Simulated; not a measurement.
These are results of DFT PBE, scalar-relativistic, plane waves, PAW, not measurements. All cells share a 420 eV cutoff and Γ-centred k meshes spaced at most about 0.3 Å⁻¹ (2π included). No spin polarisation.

All energies are static (0 K, no zero-point motion).

Compare these two cells of AlIn3N4, each relaxed at this level.

A. Space group P-43m (No. 215), cubic, a = 4.878 Å. Al has 4 N at 1.93 Å; around In lie 4 N at 2.18 Å; N is surrounded by 1 Al at 1.93 Å and 3 In at 2.18 Å.

B. Space group Pm-3m (No. 221), cubic, a = 4.588 Å. Around Al lie 6 N at 2.29 Å; In has 6 N at 2.29 Å; N on a site of symmetry 4/mmm has 2 Al at 2.29 Å and 4 In at 2.29 Å; around N on a site of symmetry m-3m lie 6 In at 2.29 Å.

Task: Which would you expect to be lower, and how large is the difference?

Result: A is lower, by 0.34 eV/atom. A has Al and In ordered on zinc blende sites, space group P-43m (No. 215), 14.5 Å³/atom and a gap of 0.42 eV on its mesh; B has Al and In ordered on rock salt sites, space group Pm-3m (No. 221), 12.1 Å³/atom and a gap of 0.35 eV. Counting N atoms around Al and In (those within 1.25 times the shortest such distance or 1.15 times the sum of covalent radii; the shortest distance is added where it is long for a bond), A has Al 4, In 4 and B has Al 6 from 2.3 Å, In 6. The lower one is the more open, so pressure narrows the difference. Both come from invented guesses.

Kohn–Sham gaps at this level usually fall short of measured ones. Cells relaxed within their symmetry can be saddle points.
